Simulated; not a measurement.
**Energy ranking of SrB structures**

These are results of DFT PBE, scalar-relativistic, plane waves, PAW, not measurements. Settings: cutoff 420 eV, Γ-centred meshes spaced at most about 0.3 Å⁻¹, and about 0.25 Å⁻¹ or finer for metals (2π included), Gaussian smearing. No spin polarisation.

The zero of energy is the elements' standard structures at the same level; no fitted shifts are applied.

All energies are static (0 K, no zero-point motion). The comparison covers the computed candidates alone.

Invented guesses were relaxed alike, and ends that match in structure were merged. ΔE counts from the first row. Coordination counts B atoms around Sr (those within 1.25 times the shortest such distance or 1.15 times the sum of covalent radii, 1.27 where that leaves under three; a plus sign parts nearer from farther groups). The ends were matched against large subsets of the Crystallography Open Database and the Materials Project, so a missing match doesn't prove that a structure is unreported.

```
#                            reached from               type and space group  atoms  Å³/atom  coordination  ΔE (meV/atom)  gap on mesh (eV)  in databases
1                        BaSi type (Cmcm)                      Cmcm (No. 63)      4     23.9        Sr 2+4              0              0.00      no match
2                         FeB type (Pnma)                      Pnma (No. 62)      8     23.6          Sr 6             37              0.00      no match
3                       LuRh type (Pm-3m)  caesium chloride, Pm-3m (No. 221)      2     21.5          Sr 8            951              0.00      no match
4                 FeSi (B20) type (P2_13)                    P2_13 (No. 198)      8     23.2          Sr 6           1125              0.00      no match
5                       YbAs type (Fm-3m)         rock salt, Fm-3m (No. 225)      2     26.5          Sr 6           1217              0.00      no match
6           ordered superstructure of fcc                 I4_1/amd (No. 141)      4     21.5          Sr 8           1270              0.00      no match
7  MnS type (P6_3mc), changed on relaxing                 P6_3/mmc (No. 194)      4     31.4          Sr 5           1440              0.00      no match
```

The lowest: Space group Cmcm (No. 63), orthorhombic, a = 3.954 Å, b = 14.865 Å, c = 3.254 Å. Around Sr lie 2 B at 2.82 Å, 4 B at 3.07 Å and 2 Sr at 3.25 Å; B is surrounded by 2 B at 1.66 Å, 2 Sr at 2.82 Å and 4 Sr at 3.07 Å. Its energy over the elements is −0.02 eV/atom. The formation energy is too near zero to say whether this cell lies below the elements. An observed structure of this formula, if there is one, may be missing.

Space group Cmcm (No. 63). a = 3.954 Å, b = 14.865 Å, c = 3.254 Å, α = 90.00°, β = 90.00°, γ = 90.00°
| atom | site | symmetry | x | y | z |
| --- | --- | --- | --- | --- | --- |
| Sr | 4c | m2m | 0.5000 | 0.3753 | 0.7500 |
| B | 4c | m2m | 0.5000 | 0.0103 | 0.7500 |

The second: Space group Pnma (No. 62), orthorhombic, a = 7.564 Å, b = 3.264 Å, c = 7.631 Å. Around Sr lie 2 B at 2.85 Å, 4 B at 3.07–3.09 Å and 2 Sr at 3.26 Å; B has 2 B at 1.67 Å, 2 Sr at 2.85 Å and 4 Sr at 3.07–3.09 Å. Counting B atoms around Sr, the first has Sr 2+4 and the second has Sr 6. The first and the second both hold B–B chains. Shaken at random and relaxed again, row 5 falls into row 3, 265 meV/atom lower, so it is a saddle point or a shallow minimum. Cells without such a test can be saddle points.

```
Sr B
1.0
     7.56367    0.00000    0.00000
     0.00000    3.26407    0.00000
     0.00000    0.00000    7.63138
Sr B
4 4
Direct
  0.20539 0.25000 0.20531
  0.79461 0.75000 0.79469
  0.29461 0.75000 0.70531
  0.70539 0.25000 0.29469
  0.00450 0.25000 0.52166
  0.99550 0.75000 0.47834
  0.49550 0.75000 0.02166
  0.50450 0.25000 0.97834
```

Some types were kept out of the candidates beforehand, so the set may lack a known form.
